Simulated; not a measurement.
# KLaSe2 (NaFeO2-type structure): what the numbers say

Method: PBE, scalar-relativistic; no spin polarisation; PAW, 420 eV, Γ-centred 10×10×10 mesh, 0.05 eV Gaussian smearing. The datasets are the program's generated set soft_2.

The start was a prototype's sites filled with these elements, not a measured cell.

The relaxed structure (symmetry read at 0.01 Å). The structure is trigonal, space group R-3m (No. 166). Conventional cell: a = 4.451 Å, b = 4.451 Å, c = 23.020 Å, α = 90.00°, β = 90.00°, γ = 120.00°. Around K (site symmetry -3m) lie 6 Se at 3.39 Å. Around La (site symmetry -3m) lie 6 Se at 3.04 Å. Around Se (site symmetry 3m) lie 3 La at 3.04 Å and 3 K at 3.39 Å. (Shells end 15 % past the nearest neighbour.)

**Question.** Should it be a metal or an insulator?

**Answer.** Formal charges K⁺, La³⁺, Se²⁻ balance and leave closed shells on every ion, so a band insulator is expected, and the gap is 2.32 eV.

**Question.** What kind of gap is it?

**Answer.** It is indirect: 2.32 eV, against 2.65 eV for the smallest direct gap. Within 0.6 eV of the edges the projected states are 90 % Se 4p at the top of the valence band and 58 % La 5d at the bottom of the conduction band. Crossing the gap moves an electron from the anion's filled p shell to the metal's empty orbitals, as in polar semiconductors.

**Question.** What fixes the bond lengths?

**Answer.** Shannon's ionic radii give a check on the bond lengths: K⁺ with 6 neighbours 1.38 Å + Se²⁻ 1.98 Å = 3.36 Å against a computed mean of 3.39 Å; La³⁺ with 6 neighbours 1.03 Å + Se²⁻ 1.98 Å = 3.01 Å against a computed mean of 3.04 Å. Sums and bonds agree within 3 %, so ion sizes set the bond lengths.

**Question.** How ionic is it?

**Answer.** Bader charges against formal ones: K +0.79 (+1), La +1.77 (+3), Se −1.28 (−2). The cations give up 64 % of the formal charge; Bader charges stay under formal ones because the anions' density reaches into the cations' basins, the more so the higher the formal charge and the softer the anion.

**Question.** How stiff is it, in energy terms?

**Answer.** B0·V0 = 30.9 GPa × 32.90 Å³ = 6.35 eV/atom sets the scale: near the minimum ΔE ≈ ½ B0 V0 x², with x = V/V0 − 1, and a pressure of 0.3 GPa squeezes the volume by about 1 %. At the ends of the curve: x = −5.5 % predicts 9.5 meV/atom and the run gives 10.6; x = +10.0 % predicts 31.9 meV/atom and the run gives 26.6. The lopsidedness is anharmonic: atoms resist being pushed together more than being pulled apart.

All results together:

- Volume: 32.91 Å³/atom
- Band gap: 2.32 eV
- Smallest direct gap: 2.65 eV
- Bader charges: K 0.79; La 1.77; Se -1.28 e
- f electrons (orthogonalised atomic orbitals): La 0.24
- Formation energy from the elements (0 K, uncorrected): -1.83 eV/atom
- Bulk modulus (Birch–Murnaghan): 31 GPa
- Pressure derivative B0′: 4.6

Semilocal functionals underestimate band gaps, commonly by a third or more. For elements this heavy, spin–orbit coupling would shift levels and gaps; it isn't included here.

Wall-clock times with 4 atoms in the input, where recorded: PBE fixed-volume relaxation (7 runs), 59 to 75 s each; PBE single point, 83 s. They ran on 2 threads of Arm Neoverse V2. Launch command: `dft run input.yaml --threads 2 --pin off --max-ram 2662MiB --backend cpu --events-out ev --progress --plain --runs-dir out`. This isn't a like-for-like benchmark. The hosts were shared with other jobs. The program was a development build.
